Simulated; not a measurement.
Structure: RbH as a honeycomb monolayer, at its r2SCAN minimum. In-plane lattice: a = 4.769 Å, b = 4.769 Å, γ = 120.0°; thickness between the outer nuclei 0.00 Å. Rb has 3 H at 2.75 Å; H has 3 Rb at 2.75 Å.

The questions ask for values computed with a plane-wave code on this geometry. (Calculated; non-magnetic; the phase may be known or hypothetical.)

Q: What gap does PBE give, and where are the band edges?

A: The PBE gap is indirect, 2.86 eV (K to Γ), below the direct gap of 3.72 eV at Γ–M (0.70 of the way from Γ).

Q: How does the gap change from PBE to PBE+SOC (6×6×1)?

A: PBE+SOC gives an indirect gap of 2.84 eV, from K to Γ; the least direct gap is 3.72 eV at Γ–M (0.70 of the way from Γ). The gap differs by -0.02 eV from PBE's.

Q: How does the gap change from PBE to HSE06+SOC (6×6×1)?

A: HSE06+SOC gives an indirect gap of 3.59 eV, from K to Γ; the least direct gap is 4.57 eV at Γ–M (0.33 of the way from Γ). Spin-orbit coupling itself accounts for -0.02 eV. The gap differs by +0.73 eV from PBE's.

Q: Order these levels by the gap that they give, smallest first.
A. LDA
B. PBE
C. HSE06

A: B (2.86 eV), A (2.94 eV), C (3.61 eV).

Q: What do these levels agree on?

A: Spin-orbit coupling moves the least or the direct gap by up to 0.02 eV, so it can be left out where a tenth of an eV counts. All these functionals give a gap of the same kind, indirect.

Only the levels marked +SOC include spin-orbit coupling.

Set aside, since their points miss a band edge that the other levels read or their mesh is too coarse: r2SCAN, r2SCANh, PBE0, Hartree-Fock.

Time and hardware: 7 timed runs behind this (inputs of 2 atoms) took 2.3 to 47 s of wall time each (median 31 s), on 2 threads of AMD EPYC 7R13 (Zen 3), plus one NVIDIA H100 GPU for 5 of the runs. Among them: LDA single point, 2.3 s on 2 threads; PBE relaxation, 47 s on one NVIDIA H100 GPU, with 2 threads. The times give a sense of scale, and aren't a controlled comparison. The hosts were shared, and the program was a development build.
